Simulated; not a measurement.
All numbers below come from an electronic-structure code, DFT PBE, scalar-relativistic, plane waves, PAW. All cells share a 420 eV cutoff and Γ-centred k meshes spaced at most about 0.3 Å⁻¹ (about 0.25 or finer for metals, 2π included). No spin polarisation.

Temperature and zero-point effects are left out.

Problem. Order these relaxed structures of Ti2Cl by energy, lowest first, with the energy over the lowest of them.
A.

```cif
data_structure
_symmetry_space_group_name_H-M 'P-3m1'
_symmetry_Int_Tables_number 164
_cell_length_a 3.1075
_cell_length_b 3.1075
_cell_length_c 14.3631
_cell_angle_alpha 90.000
_cell_angle_beta 90.000
_cell_angle_gamma 120.000
_cell_volume 120.11
loop_
_atom_site_label
_atom_site_type_symbol
_atom_site_symmetry_multiplicity
_atom_site_Wyckoff_symbol
_atom_site_fract_x
_atom_site_fract_y
_atom_site_fract_z
_atom_site_occupancy
Ti1 Ti 2 c 0.00000 0.00000 0.76489 1
Ti2 Ti 2 d 0.33333 0.66667 0.08210 1
Cl1 Cl 2 d 0.33333 0.66667 0.64913 1
```

B.

```cif
data_structure
_symmetry_space_group_name_H-M 'R-3m:H'
_symmetry_Int_Tables_number 166
_cell_length_a 3.1255
_cell_length_b 3.1255
_cell_length_c 42.5909
_cell_angle_alpha 90.000
_cell_angle_beta 90.000
_cell_angle_gamma 120.000
_cell_volume 360.31
loop_
_atom_site_label
_atom_site_type_symbol
_atom_site_symmetry_multiplicity
_atom_site_Wyckoff_symbol
_atom_site_fract_x
_atom_site_fract_y
_atom_site_fract_z
_atom_site_occupancy
Ti1 Ti 6 c 0.66667 0.33333 0.92252 1
Ti2 Ti 6 c 0.33333 0.66667 0.97358 1
Cl1 Cl 6 c 0.00000 0.00000 0.88365 1
```

C.

```cif
data_structure
_symmetry_space_group_name_H-M 'P6_3/mmc'
_symmetry_Int_Tables_number 194
_cell_length_a 3.1526
_cell_length_b 3.1526
_cell_length_c 11.6166
_cell_angle_alpha 90.000
_cell_angle_beta 90.000
_cell_angle_gamma 120.000
_cell_volume 99.99
loop_
_atom_site_label
_atom_site_type_symbol
_atom_site_symmetry_multiplicity
_atom_site_Wyckoff_symbol
_atom_site_fract_x
_atom_site_fract_y
_atom_site_fract_z
_atom_site_occupancy
Ti1 Ti 4 f 0.33333 0.66667 0.41238 1
Cl1 Cl 2 b 0.00000 0.00000 0.25000 1
```

D.

```cif
data_structure
_symmetry_space_group_name_H-M 'P-3m1'
_symmetry_Int_Tables_number 164
_cell_length_a 3.1718
_cell_length_b 3.1718
_cell_length_c 6.0026
_cell_angle_alpha 90.000
_cell_angle_beta 90.000
_cell_angle_gamma 120.000
_cell_volume 52.30
loop_
_atom_site_label
_atom_site_type_symbol
_atom_site_symmetry_multiplicity
_atom_site_Wyckoff_symbol
_atom_site_fract_x
_atom_site_fract_y
_atom_site_fract_z
_atom_site_occupancy
Ti1 Ti 2 d 0.33333 0.66667 0.33564 1
Cl1 Cl 1 a 0.00000 0.00000 0.00000 1
```

Solution. B (0 meV/atom), A (26 meV/atom), C (234 meV/atom), D (317 meV/atom). Forms: B R-3m; A P-3m1; C P6_3/mmc; D anti-cadmium iodide type, P-3m1. Counting Cl atoms around Ti (those within 1.25 times the shortest such distance or 1.15 times the sum of covalent radii, 1.27 where that leaves under three; a plus sign parts nearer from farther groups; the shortest distance is added where it exceeds 1.18 times the sum of covalent radii; a slash parts the counts of unlike sites): B has Ti 3/3+3 from 4.2 Å; A has Ti 3/3+3 from 4.3 Å; C has Ti 3; D has Ti 3. All come from invented guesses.

The k mesh leaves some 4 meV/atom of noise in the energy of each metallic cell. In P-3m1 at 17.4 Å³/atom an odd number of electrons in the primitive cell allows no gap without spin; a larger cell or a magnetic state could open one. Cells relaxed within their symmetry can be saddle points. Some candidate types were left out of the draw beforehand, so a known form may be missing.
